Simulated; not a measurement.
**Structure relaxation of Be₅Au**

Computed with DFT PBE, scalar-relativistic, plane waves, PAW. Cutoff 420 eV, Γ-centred k mesh, Gaussian smearing, no spin polarisation in the final step.

Be₅Au was placed on the CaCu5 structure type (P6/mmm, No. 191), with Au in place of Ca, Be in place of Cu, at a guessed volume.

```yaml
crystal:
  lattice:
    - [4.38642, 0.00000, 0.00000]
    - [-2.19321, 3.79875, 0.00000]
    - [0.00000, 0.00000, 3.52295]
  atoms:
    - { symbol: Be, position: [0.33333, 0.66667, 0.00000] }
    - { symbol: Be, position: [0.66667, 0.33333, 0.00000] }
    - { symbol: Be, position: [0.50000, 0.00000, 0.50000] }
    - { symbol: Be, position: [0.50000, 0.50000, 0.50000] }
    - { symbol: Be, position: [0.00000, 0.50000, 0.50000] }
    - { symbol: Au, position: [0.00000, 0.00000, 0.00000] }
```

Steps on the 12×12×10 mesh (6 atoms). 4 of 5 steps are shown, and the free energy counts from the last. Trial steps that were taken back and renewals of the plane-wave basis can be among the rows.

```csv
step,ΔF (meV/atom),V (Å³/atom),P (GPa)
1,23.3,9.78,-2.22
2,0.5,9.57,1.20
3,0.0,9.65,-0.01
5,0.0,9.65,-0.01
```

A final relaxation ran on a 12×12×10 mesh. The relaxed crystal, P6/mmm (No. 191):

```
Be Au
1.0
     4.27606    0.00000    0.00000
    -2.13803    3.70317    0.00000
     0.00000    0.00000    3.65649
Be Au
5 1
Direct
  0.33333 0.66667 0.00000
  0.66667 0.33333 0.00000
  0.50000 0.00000 0.50000
  0.50000 0.50000 0.50000
  0.00000 0.50000 0.50000
  0.00000 0.00000 0.00000
```

For Be₅Au, the volume per atom is 9.65 Å³ and the density is 6.94 g/cm³. The energy over the elements is -0.04 eV/atom and the gap on the 12×12×10 mesh is 0 eV (a metal).

Energies over the elements count from the elements' standard structures at the same level, with no empirical corrections.

The final run used a 12×12×10 mesh on its 6-atom cell and 0.10 eV smearing. For metals, differences of a few meV/atom aren't resolved. Spin–orbit coupling is left out.

Symmetry constrained the relaxation, so the result can be a saddle point.

Cost: 2 runs of about 0.61 core-minutes in all, on Arm Neoverse V2 (shared hosts).